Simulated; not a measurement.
What DFT gives for VSnPt

```
CELL_PARAMETERS angstrom
0.00544 3.03618 3.04161
3.02913 -0.00810 3.05515
3.00708 3.02766 0.01395
ATOMIC_POSITIONS crystal
Sn 0.55094 0.54086 0.42702
V 0.93119 0.06480 0.98901
Pt 0.30321 0.16095 0.34129
```

Level: PBE, with U_eff = 4.69 eV on V d (all-electron-ortho-atomic projectors), spin-orbit coupling; 420 eV; 5×5×5 (shifted by 0, 0.5, 0 steps) mesh; cold occupations (width 0.0133 eV); the program, fixed geometry.

Magnetic state (reached from a saved solution, and it need not be the lowest): V2 along (0.69, 0.23, 0.68).

(1) Is the cell too large or too small?

(2) Metal or insulator?

(3) How is the charge shared?

(4) Give the spin moments.

Origin: a cell with some sites substituted, so it need not be a known compound. Caveats: the k mesh is coarse if the cell is a metal; atoms or cell far from equilibrium; the SCF threshold is loose for a stress.

## Answers

(1) The pressure is 44.9 GPa (compression positive), so with the atoms held at these fractions the cell would first expand; the forces are large, so a full relaxation may end otherwise. The principal stresses 19.5, 47.8, 67.3 GPa differ, so its shape would change too.

(2) It is a metal, with about 1.6 states/eV a cell as the mean within 0.25 eV of the Fermi level, mostly Sn p (40 %), V d (29 %) and Pt d (17 %).

(3) Bader charges in e: V +1.01, Sn +0.47, Pt -1.48. In the mean V gives up most and Pt takes most.

(4) V2 2.61 μB of spin moment in Bader basins; net size 2.59 μB a cell.

Timing: the run behind this (3 atoms in its input) took 3.4 min of wall time on 2 threads (processor not recorded). The program was a development build.
